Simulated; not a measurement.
**WO2, relaxation**

Input:

```yaml
crystal:
  lattice:
    - [4.62410477, 0.0, 0.0]
    - [0.0, 4.62410477, 0.0]
    - [0.0, 0.0, 3.03966303]
  atoms:
    - { symbol: W, position: [0.0, 0.0, 0.0], spin: 2.0 }
    - { symbol: W, position: [0.5, 0.5, 0.5], spin: 2.0 }
    - { symbol: O, position: [0.304, 0.304, 0.0] }
    - { symbol: O, position: [0.696, 0.696, 0.0] }
    - { symbol: O, position: [0.804, 0.196, 0.5] }
    - { symbol: O, position: [0.196, 0.804, 0.5] }
kpoints:
  mp_grid: { grid: [5, 5, 8], shift: [0, 0, 0] }
magnetization:
  spin_polarized: true
scf:
  occupations: { method: fermi_dirac }
  lower_state_search: "off"
hamiltonian:
  pseudopotentials: { kind: paw }
  xc: r2scan
basis:
  ecutwfc: 500
  fft_grid_basis: typed
relax:
  max_steps: 60
  cell: { p_target: 0.0 }
output:
  forces: true
  stress: true
  eigenvalues: true
  bader: true
  populations: true
  elf: true
  write_potential: true
  volumetric_format: npy
  dos:
    e_range: [-12, 8]
    de: 0.05
    projected: { site_lists: { O: [O], W: [W] } }
checkpoint:
  read: saved_state
```

The command:

```bash
dft run input.yaml --threads 2 --pin off --max-ram 4096MiB --backend cpu --events-out ev --progress --plain --runs-dir out
```

Origin of the cell: a known structure type with other elements, at an estimated volume, so it need not be a known compound.

The smearing width isn't typed, so it takes its default of 0.1 eV.

The saved state is a converged single point of the same cell, with its larger moments on W1 up, W2 up.

Steps («new basis» is an SCF on plane waves selected anew at the same cell):

```csv
step,ΔF (meV/atom),max force component (eV/Å),P (GPa),volume (Å³),SCF iterations,step was
1,0.0,0.500,21.44,65.00,15,accepted
2,-69.8,0.059,-0.47,69.42,11,accepted
3,-71.8,0.167,-2.75,69.38,8,accepted
4,-76.3,0.043,-0.40,69.04,8,accepted
5,-76.4,0.010,0.05,68.90,6,accepted
6,-76.4,0.000,0.00,68.91,6,accepted
7,-76.9,0.000,0.00,68.91,8,new basis
```

The starting structure.

Space group P4_2/mnm (No. 136); the run's cell has a = 4.624 Å, b = 4.624 Å, c = 3.040 Å, α = 90.00°, β = 90.00°, γ = 90.00°. Shortest distances: O–W 1.99 Å, O–O 2.56 Å, W–W 3.04 Å.

The relaxed structure.

Space group P4_2/mnm (No. 136); the run's cell has a = 4.609 Å, b = 4.609 Å, c = 3.244 Å, α = 90.00°, β = 90.00°, γ = 90.00°. Shortest distances: O–W 2.00 Å, O–O 2.51 Å, W–W 3.24 Å.

```yaml
crystal:
  lattice:
    - [4.60912, 0.00000, 0.00000]
    - [0.00000, 4.60912, 0.00000]
    - [0.00000, 0.00000, 3.24393]
  atoms:
    - { symbol: W, position: [0.00000, 0.00000, 0.00000] }
    - { symbol: W, position: [0.50000, 0.50000, 0.50000] }
    - { symbol: O, position: [0.30729, 0.30729, 0.00000] }
    - { symbol: O, position: [0.69271, 0.69271, 0.00000] }
    - { symbol: O, position: [0.80729, 0.19271, 0.50000] }
    - { symbol: O, position: [0.19271, 0.80729, 0.50000] }
```

```yaml
Free_energy_lowered_by: 76.9 meV/atom
Volume_change: 6.03 %
Final_pressure: 0.00 GPa
Relaxation_steps_listed: 7
Formation_energy_elements_under_the_same_functional_gases_as_molecules_uncorrected: -1.865 eV/atom
Site_moments_at_the_end_small_spheres_which_read_low: W1 +1.0, W2 +1.0 μB
Total_moment: 4.00 μB
```

Caveats: no spin-orbit coupling, though heavy elements are present; the magnetic state was chosen at the start cell and may not be the lowest after relaxing; the relaxation held the start's symmetry, so the end may be a saddle point.

It ran for 110 s of wall time on 2 CPU thread(s) of a shared host, from a saved density.
